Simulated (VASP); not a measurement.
# NaCl in VASP: work function with PBEsol

Aim: the work function of NaCl with PBEsol.

Everything below comes from runs of VASP 6.6.1. Logs are shortened: lines on timing, memory, paths and dates and some standing lists are left out, and cuts for length are marked.

## 1. The slab as given

The cell holds a slab with vacuum, 16 atoms: a = 3.962 Å, b = 5.603 Å, c = 27.867 Å, α = 90.00°, β = 90.00°, γ = 90.00°.

The cell was built by a generator and needn't be a form met in nature.

## 2. Work function, PBEsol

Input file INCAR:

```
PREC = Accurate
ENCUT = 520
EDIFF = 1E-6
ISMEAR = 0
SIGMA = 0.03
LREAL = F
LASPH = T
NELM = 80
ALGO = Fast
ISIF = 2
LWAVE = F
LCHARG = T
LDIPOL = T
IDIPOL = 3
DIPOL = 0.5 0.5 0.500
GGA = PS
LVHAR = T
LVACPOTAV = T
KPAR = 4
```

Input file KPOINTS:

```
regular mesh
0
Gamma
  7 5 1
```

Input file POSCAR:

```
NaCl                                    
1.0
    3.9618627500      0.0000000000      0.0000000000
    0.0000000000      5.6029200000      0.0000000000
    0.0000000000      0.0000000000     27.8665266400
  Na              Cl            
     8     8
Direct
     0.0000000000000000    0.0000000000000000    0.2570549378334573
     0.5000000000000000    0.5000000000000000    0.3182832657654341
     0.0000000000000000    0.0000000000000000    0.3945013766951586
     0.5000000000000000    0.5000000000000000    0.4633267416831396
     0.0000000000000000    0.0000000000000000    0.5366732583168600
     0.5000000000000000    0.5000000000000000    0.6054986233048413
     0.0000000000000000    0.0000000000000000    0.6817167342345659
     0.5000000000000000    0.5000000000000000    0.7429450621665427
     0.0000000000000000    0.5000000000000000    0.2501387962736508
     0.5000000000000000    0.0000000000000000    0.3224126909305409
     0.0000000000000000    0.5000000000000000    0.3923178160530569
     0.5000000000000000    0.0000000000000000    0.4648597733962553
     0.0000000000000000    0.5000000000000000    0.5351402266037449
     0.5000000000000000    0.0000000000000000    0.6076821839469430
     0.0000000000000000    0.5000000000000000    0.6775873090694592
     0.5000000000000000    0.0000000000000000    0.7498612037263489
```

Potentials or basis: VASP PAW PBE potentials, release 64 (Na_pv, Cl).

Run with:

```sh
$ cat potpaw_PBE.64/Na_pv/POTCAR potpaw_PBE.64/Cl/POTCAR > POTCAR
$ mpirun -np 4 vasp_std > vasp.out
```

OUTCAR:

```text
PREC = Accurate
   ENCUT = 520
   EDIFF = 1E-6
   ISMEAR = 0
   LREAL = F
   LASPH = T
   NELM = 80
   ISIF = 2
   GGA = PS

 ion  position               nearest neighbor table
   1  0.000  0.000  0.257-  10 2.69  10 2.69
   2  0.500  0.500  0.318-
   3  0.000  0.000  0.395-
   4  0.500  0.500  0.463-
   5  0.000  0.000  0.537-
   6  0.500  0.500  0.605-
   7  0.000  0.000  0.682-
   8  0.500  0.500  0.743-  15 2.69  15 2.69
   9  0.000  0.500  0.250-
  10  0.500  0.000  0.322-   1 2.69   1 2.69
  11  0.000  0.500  0.392-
  12  0.500  0.000  0.465-
  13  0.000  0.500  0.535-
  14  0.500  0.000  0.608-
  15  0.000  0.500  0.678-   8 2.69   8 2.69
  16  0.500  0.000  0.750-

  LATTYP: Found a simple orthorhombic cell.
 ALAT       =     3.9618627500
 B/A-ratio  =     1.4142135540
 C/A-ratio  =     7.0336930879

  Lattice vectors:

 A1 = (   3.9618627500,   0.0000000000,   0.0000000000)
 A2 = (   0.0000000000,   5.6029200000,   0.0000000000)
 A3 = (   0.0000000000,   0.0000000000,  27.8665266400)

Analysis of symmetry for initial positions (statically):
=====================================================================
 Subroutine PRICEL returns:
 Original cell was already a primitive cell.

 Routine SETGRP: Setting up the symmetry group for a
 simple orthorhombic supercell.

 Subroutine GETGRP returns: Found  8 space group operations
 (whereof  4 operations were pure point group operations)
 out of a pool of  8 trial point group operations.

The static configuration has the point symmetry C_2v.
 The point group associated with its full space group is D_2h.

Analysis of symmetry for dynamics (positions and initial velocities):
=====================================================================
 Subroutine PRICEL returns:
 Original cell was already a primitive cell.

 Routine SETGRP: Setting up the symmetry group for a
 simple orthorhombic supercell.

 Subroutine GETGRP returns: Found  8 space group operations
 (whereof  4 operations were pure point group operations)
 out of a pool of  8 trial point group operations.

The dynamic configuration has the point symmetry C_2v.
 The point group associated with its full space group is D_2h.

 Subroutine INISYM returns: Found  8 space group operations
 (whereof  4 operations are pure point group operations),
 and found     1 'primitive' translations

----------------------------------------------------------------------------------------

                                     Primitive cell

  volume of cell :     618.5812

  direct lattice vectors                    reciprocal lattice vectors
     3.961862750  0.000000000  0.000000000     0.252406523  0.000000000  0.000000000
     0.000000000  5.602920000  0.000000000     0.000000000  0.178478365  0.000000000
     0.000000000  0.000000000 27.866526640     0.000000000  0.000000000  0.035885348

  length of vectors
     3.961862750  5.602920000 27.866526640     0.252406523  0.178478365  0.035885348

  position of ions in fractional coordinates (direct lattice)
     0.000000000  0.000000000  0.257054938
     0.500000000  0.500000000  0.318283266
     0.000000000  0.000000000  0.394501377
     0.500000000  0.500000000  0.463326742
     0.000000000  0.000000000  0.536673258
     0.500000000  0.500000000  0.605498623
[... 8 lines left out ...]
     0.000000000  0.500000000  0.677587309
     0.500000000  0.000000000  0.749861204

  ion indices of the primitive-cell ions
   primitive index   ion index
                 1           1
                 2           2
                 3           3
                 4           4
                 5           5
                 6           6
[... 8 lines left out ...]
                15          15
                16          16

----------------------------------------------------------------------------------------

 KPOINTS: regular mesh

Automatic generation of k-mesh.
 Grid dimensions read from file:
 generate k-points for:    7    5    1

 Generating k-lattice:

  Cartesian coordinates                     Fractional coordinates (reciprocal lattice)
     0.036058075  0.000000000  0.000000000     0.142857143  0.000000000  0.000000000
     0.000000000  0.035695673  0.000000000     0.000000000  0.200000000  0.000000000
     0.000000000  0.000000000  0.035885348     0.000000000  0.000000000  1.000000000

  Length of vectors
     0.036058075  0.035695673  0.035885348

  Shift w.r.t. Gamma in fractional coordinates (k-lattice)
     0.000000000  0.000000000  0.000000000

 Subroutine IBZKPT returns following result:
 ===========================================

 Found     12 irreducible k-points:

 Following reciprocal coordinates:
            Coordinates               Weight
  0.000000  0.000000  0.000000      1.000000
  0.142857  0.000000  0.000000      2.000000
  0.285714  0.000000  0.000000      2.000000
  0.428571  0.000000  0.000000      2.000000
  0.000000  0.200000  0.000000      2.000000
  0.142857  0.200000  0.000000      4.000000
  0.285714  0.200000  0.000000      4.000000
  0.428571  0.200000  0.000000      4.000000
  0.000000  0.400000  0.000000      2.000000
  0.142857  0.400000  0.000000      4.000000
  0.285714  0.400000  0.000000      4.000000
  0.428571  0.400000  0.000000      4.000000
   k-points           NKPTS =     12   k-points in BZ     NKDIM =     12   number of bands    NBANDS=     67
   number of dos      NEDOS =    301   number of ions     NIONS =     16
   total plane-waves  NPLWV = 264600
   dimension x,y,z NGX =    30 NGY =   42 NGZ =  210
   dimension x,y,z NGXF=    60 NGYF=   84 NGZF=  420
   ions per type =               8   8
   NGX,Y,Z   is equivalent  to a cutoff of  12.59, 12.46, 12.53 a.u.
   NGXF,Y,Z  is equivalent  to a cutoff of  25.18, 24.92, 25.06 a.u.
 SYSTEM =  unknown system
   PREC   = accura    normal or accurate (medium, high low for compatibility)
   ISTART =      0    job   : 0-new  1-cont  2-samecut
   ICHARG =      2    charge: 1-file 2-atom 10-const
   ISPIN  =      1    spin polarized calculation?
   LNONCOLLINEAR =      F non collinear calculations
   LSORBIT =      F    spin-orbit coupling
   LASPH  =      T    aspherical Exc in radial PAW
   ENCUT  =  520.0 eV  38.22 Ry    6.18 a.u.   7.37 10.42 51.81*2*pi/ulx,y,z
   NELM   =     80;   NELMIN=  2; NELMDL= -5     # of ELM steps
   EDIFF  = 0.1E-05   stopping-criterion for ELM
   LREAL  =      F    real-space projection
   EDIFFG = 0.1E-04   stopping-criterion for IOM
   NSW    =      0    number of steps for IOM
   IBRION =     -1    ionic relax: 0-MD 1-quasi-New 2-CG
   NFREE  =      0    steps in history (QN), initial steepest desc. (CG)
   ISIF   =      2    stress and relaxation
   ISYM   =      2    0-nonsym 1-usesym 2-fastsym
   POTIM  = 0.5000    time-step for ionic-motion
   TEBEG  =    0.0;   TEEND  =   0.0 temperature during run
   PSTRESS=    0.0 pullay stress
   NELECT =     112.0000    total number of electrons
   NUPDOWN=      -1.0000    fix difference up-down
   EMIN   =  10.00;   EMAX   =-10.00  energy-range for DOS
   EFERMI =   0.00;   METHOD = LEGACY
   ISMEAR =     0;   SIGMA  =   0.03  broadening in eV -4-tet -1-fermi 0-gaus
   EFERMI_NEDOS =   21; number of points for ismear=-14 and -15
   IALGO  =     68    algorithm
   IMIX   =      4    mixing-type and parameters
     AMIX     =   0.40;   BMIX     =  1.00
     AMIX_MAG =   1.60;   BMIX_MAG =  1.00
  volume/ion in A,a.u.               =      38.66       260.90
  Fermi-wavevector in a.u.,A,eV,Ry     =   0.926151  1.750172 11.670482  0.857756
  Thomas-Fermi vector in A             =   2.052083
   LORBIT       =      0    0 simple, 1 ext, 2 COOP (PROOUT), +10 PAW based schemes
   GGA     = PS    functional components
   LHFCALC =     F    Hartree Fock is set to
   AEXX    =    0.0000 exact exchange contribution
   IVDW    =     0    specifies the selected vdW correction
   LEPSILON=     F    determine dielectric tensor
   LRPA    =     F    only Hartree local field effects (RPA)
 non-spin polarized calculation
 RMM-DIIS sequential band-by-band and
 Gauss-broadening in eV      SIGMA  =   0.03
  energy-cutoff  :      520.00
  volume of cell :      618.58
 maximum number of plane-waves:     16705
 NGX is ok and might be reduce to    30
   NGX = 15   NGY = 21   NGZ =103

 dipolmoment           0.000000      0.000000      0.000000 electrons x Angstroem

 number of electron     111.9999938 magnetization

 dipolmoment           0.000000      0.000000     -0.000000 electrons x Angstroem

 Free energy of the ion-electron system (eV)
  ---------------------------------------------------
  ext. energy  EPLUGINS =         0.00000000
  ---------------------------------------------------
  free energy    TOTEN  =       -55.00176229 eV

  energy without entropy =      -55.00176229  energy(sigma->0) =      -55.00176229

 E-fermi :  -2.5752     XC(G=0):  -5.1582

 val. band max:       -2.7801403978   @ k =   0.0000   0.0000   0.0000
 cond. band min:       1.5915135809   @ k =   0.0000   0.0000   0.0000
 fundamental gap:      4.3716539787
 Fermi energy:        -2.5752336397

 k-point     1 :       0.0000    0.0000    0.0000
  band No.  band energies     occupation
      1     -24.5891      2.00000
      2     -24.5891      2.00000
      3     -24.5772      2.00000
      4     -24.5772      2.00000
      5     -24.5198      2.00000
      6     -24.5198      2.00000
[... 59 lines left out ...]
     66       4.9585      0.00000
     67       5.1815      0.00000

 k-point     2 :       0.1429    0.0000    0.0000
  band No.  band energies     occupation
      1     -24.5887      2.00000
      2     -24.5887      2.00000
      3     -24.5797      2.00000
      4     -24.5797      2.00000
      5     -24.5196      2.00000
      6     -24.5196      2.00000
[... 59 lines left out ...]
     66       5.3662      0.00000
     67       5.6256      0.00000

 k-point     3 :       0.2857    0.0000    0.0000
  band No.  band energies     occupation
      1     -24.5884      2.00000
      2     -24.5884      2.00000
      3     -24.5847      2.00000
      4     -24.5847      2.00000
      5     -24.5191      2.00000
      6     -24.5191      2.00000
[... 619 lines left out ...]
     66       5.2192      0.00000
     67       6.2813      0.00000

 k-point    12 :       0.4286    0.4000    0.0000
  band No.  band energies     occupation
      1     -24.5912      2.00000
      2     -24.5912      2.00000
      3     -24.5857      2.00000
      4     -24.5857      2.00000
      5     -24.5205      2.00000
      6     -24.5205      2.00000
[... 59 lines left out ...]
     66       5.5973      0.00000
     67       5.9084      0.00000

------------------------ aborting loop because EDIFF is reached ----------------------------------------

  FORCE on cell =-STRESS in cart. coord.  units (eV):
  Direction    XX          YY          ZZ          XY          YZ          ZX
  --------------------------------------------------------------------------------------
  -------------------------------------------------------------------------------------
  Total        1.2430641     -2.8458891     -0.2368962      0.0000000      0.0000000      0.0000000
  in kB        3.2196407     -7.3710925     -0.6135812      0.0000000      0.0000000      0.0000000
  external PRESSURE =      -1.5883443 kB  Pullay stress =       0.0000000 kB

 VOLUME and BASIS-vectors are now :
 -----------------------------------------------------------------------------
  energy-cutoff  :      520.00
  volume of cell :      618.58
      direct lattice vectors                 reciprocal lattice vectors
     3.961862750  0.000000000  0.000000000     0.252406523  0.000000000  0.000000000
     0.000000000  5.602920000  0.000000000     0.000000000  0.178478365  0.000000000
     0.000000000  0.000000000 27.866526640     0.000000000  0.000000000  0.035885348

 POSITION                                       TOTAL-FORCE (eV/Angst)
 -----------------------------------------------------------------------------------
      0.00000      0.00000      7.16323         0.000000      0.000000     -0.001252
      1.98093      2.80146      8.86945         0.000000      0.000000     -0.001399
      0.00000      0.00000     10.99338         0.000000      0.000000      0.006965
      1.98093      2.80146     12.91131         0.000000      0.000000     -0.000694
      0.00000      0.00000     14.95522         0.000000      0.000000      0.000694
      1.98093      2.80146     16.87314         0.000000      0.000000     -0.006965
[... 8 lines left out ...]
      0.00000      2.80146     18.88200         0.000000      0.000000      0.000614
      1.98093      0.00000     20.89603         0.000000      0.000000     -0.006611
 -----------------------------------------------------------------------------------
    total drift:                                0.000000      0.000000     -0.000000

  FREE ENERGIE OF THE ION-ELECTRON SYSTEM (eV)
  ---------------------------------------------------
  free  energy   TOTEN  =       -55.0017622945 eV

  energy  without entropy=      -55.0017622945  energy(sigma->0) =      -55.00176229

 vacuum level on the upper side and lower side of the slab         3.467         3.467
```

Run time: 3.6 min. Hardware: 4 MPI ranks of Intel Xeon 6975P-C (Granite Rapids), shared host; peak memory 0.72 GiB.

Results:

| Quantity | Value |
| --- | --- |
| Free energy | -55.0018 eV |
| Largest force | 0.007 eV/Å |
| Band gap on the k mesh | 4.37 eV, direct |
| Ionisation potential of the upper face | 6.25 eV |

Forces in eV/Å, atoms in the order of the input:
```
Na   0.000  0.000 -0.001
Na   0.000  0.000 -0.001
Na   0.000  0.000  0.007
Na   0.000  0.000 -0.001
Na   0.000  0.000  0.001
Na   0.000  0.000 -0.007
Na   0.000  0.000  0.001
Na   0.000  0.000  0.001
Cl   0.000  0.000  0.007
Cl   0.000  0.000 -0.001
Cl   0.000  0.000  0.003
Cl   0.000  0.000  0.003
Cl   0.000  0.000 -0.003
Cl   0.000  0.000 -0.003
Cl   0.000  0.000  0.001
Cl   0.000  0.000 -0.007
```

Levels at points of the mesh, in eV from the valence-band top:
```
           k point  band 54  band 55  band 56  band 57  band 58  band 59
(0.00, 0.00, 0.00)    -0.44     0.00     0.00     4.37     4.53     5.19
```

Caveat: the PAW data sets were made with another functional, which shifts forces and pressure a little.
